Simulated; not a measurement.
The elements of this relaxed trial crystal are hidden behind letters.

```
lattice vectors (Å)
   5.0987    0.0000    0.0000
  -2.5493    4.4156    0.0000
   0.0000    0.0000   11.3113
fractional positions
X 0.6708 0.8750 0.0001
X 0.1250 0.7958 0.6668
X 0.2042 0.3292 0.3334
Z 0.1273 0.7901 0.1667
Z 0.2099 0.3371 0.8333
Z 0.6629 0.8727 0.5000
Q 0.3672 0.9262 0.0578
Q 0.3850 0.9216 0.5416
Q 0.8018 0.7415 0.1233
Q 0.7678 0.7428 0.6106
Q 0.5366 0.6150 0.8750
Q 0.5591 0.6328 0.3911
Q 0.9750 0.2322 0.9440
Q 0.9397 0.1982 0.4567
Q 0.0784 0.4634 0.2083
Q 0.2572 0.0250 0.2773
Q 0.2585 0.0603 0.7900
Q 0.0738 0.4409 0.7245
```

All numbers below come from an electronic-structure code, DFT PBE, scalar-relativistic, plane waves, PAW. The final run on the 18-atom cell used 420 eV, a Γ-centred 6×6×2 mesh, 0.02 eV smearing and no spin polarisation.

| Property | Result |
| --- | --- |
| Space group | P3_2 (No. 145) |
| Conventional cell | a = 5.099 Å, c = 11.311 Å |
| Volume per atom | 14.15 Å³ |
| Density | 0.74 g/cm³ |
| Energy over the elements | −0.140 eV/atom |
| Gap on the 6×6×2 mesh of the 18-atom cell | 5.58 eV |

Energies are uncorrected and count from the elements' standard states at the same level.

Task: X is an s-block element of period 2, Z is a p-block element of period 3 and Q is an s-block element of period 1. Which elements are they?

Result: X = Li, Z = Al, Q = H, so the formula is LiAlH4. Density times volume gives a mean mass of 0.74 × 14.15/1.6605 = 6.3 u per atom, and this set has 6.3 u. Among the elements that the hints allow, noble gases aside, only these give it. Li is surrounded by 4 H at 1.82 Å; Al has 4 H at 1.63 Å; H on its first site is surrounded by 1 Al at 1.63 Å and 1 Li at 1.82 Å; 3 more sites not described.

Kohn–Sham gaps at this level usually fall short of measured ones. This cell was reached by moving the atoms of another relaxed cell at random and relaxing again, last within the group found; it had no such test of its own.

Wall-clock times with 18 atoms in the input, where recorded: PBE single point, 8.8 s; PBE cell relaxation, 37 s. They ran on one thread of Arm Neoverse V1. Launch command: `dft run input.yaml --threads 1 --pin off --max-ram 2560MiB --backend cpu --events-out ev --progress --plain --runs-dir out`. This isn't a like-for-like benchmark. The hosts were shared with other jobs. The program was a development build.
